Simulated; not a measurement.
TiI2: single point with PBE+U

The system is TiI2.

```
Ti I
1.0
    -2.24799   -1.29788   13.59301
     2.24799   -1.29788   13.59301
     0.00000    2.59575   13.59301
Ti I
2 4
Direct
  0.00000 0.00000 0.00000
  0.50000 0.50000 0.50000
  0.12600 0.12600 0.12600
  0.62600 0.62600 0.62600
  0.37400 0.37400 0.37400
  0.87400 0.87400 0.87400
```

The cell was built by a generator and needn't be a form met in nature.

The cell isn't the ideal one: another cell of the same crystal, with 6 atoms.

- Program: an electronic-structure code
- Task: single point
- Functional: PBE
- Potentials or basis: built-in PAW
- Cutoff: 420 eV (not typed: the program's choice for these potentials)
- k mesh: 5 × 5 × 5
- Occupations: gaussian, width 0.05 eV
- Spin: collinear spin, antiferromagnetic start
- Starting moments: [1.0, -1.0, 0.0, 0.0, 0.0, 0.0] μB
- Hubbard terms: Ti d U = 7 eV

```yaml
Pressure: 0.0 GPa
Largest_force: 0.093 eV/Å
Band_gap_on_the_k_mesh: 3.44 eV
Net_moment: 0.00 μB per cell
Absolute_moment: 4.28 μB per cell
Site_moments: Ti +1.80, -1.80; I +0.02, -0.02 μB
```

Forces on the atoms (eV/Å):
```
Ti   0.000  0.000  0.000
Ti   0.000  0.000  0.000
I    0.000  0.000  0.093
I    0.000  0.000  0.093
I    0.000  0.000 -0.093
I    0.000  0.000 -0.093
```

Stress tensor (GPa, compression positive):
```
-0.33  0.00  0.00
 0.00 -0.33  0.00
 0.00  0.00  0.55
```

Levels at points of the mesh, in eV from the valence-band top:
Spin up:
| k point | band 43 | band 44 | band 45 | band 46 | band 47 | band 48 | band 49 | band 50 |
| --- | --- | --- | --- | --- | --- | --- | --- | --- |
| (0.00, 0.00, 0.00) | -0.59 | -0.45 | -0.45 | 0.00 | 3.44 | 4.14 | 4.45 | 4.76 |
Spin down:
| k point | band 44 | band 45 | band 46 | band 47 | band 48 | band 49 |
| --- | --- | --- | --- | --- | --- | --- |
| (0.00, 0.00, 0.00) | -0.45 | -0.45 | 0.00 | 3.44 | 4.14 | 4.45 |

Eigenvalues of the final occupation matrices:
| site | spin | trace | eigenvalues |
| --- | --- | --- | --- |
| site 1 | 1 | 2.19 | 0.02 0.09 0.09 1.00 1.00 |
| site 1 | 2 | 0.19 | 0.01 0.01 0.01 0.07 0.07 |
| site 2 | 1 | 0.19 | 0.01 0.01 0.01 0.07 0.07 |
| site 2 | 2 | 2.19 | 0.02 0.09 0.09 1.00 1.00 |

Wall time 45 s on 2 threads of Intel(R) Xeon(R) Platinum 8488C (Sapphire Rapids), with other jobs on the host, peak memory 1.6 GiB.

Caveat: the magnetic or orbital state may not be the lowest; odd divisions of the mesh miss points on the zone boundary, where band edges often lie, so the gap on the mesh can be too wide; spin-orbit coupling is left out, which moves the levels of the heavy elements. The state reached can hang on the start; a lower one may exist.
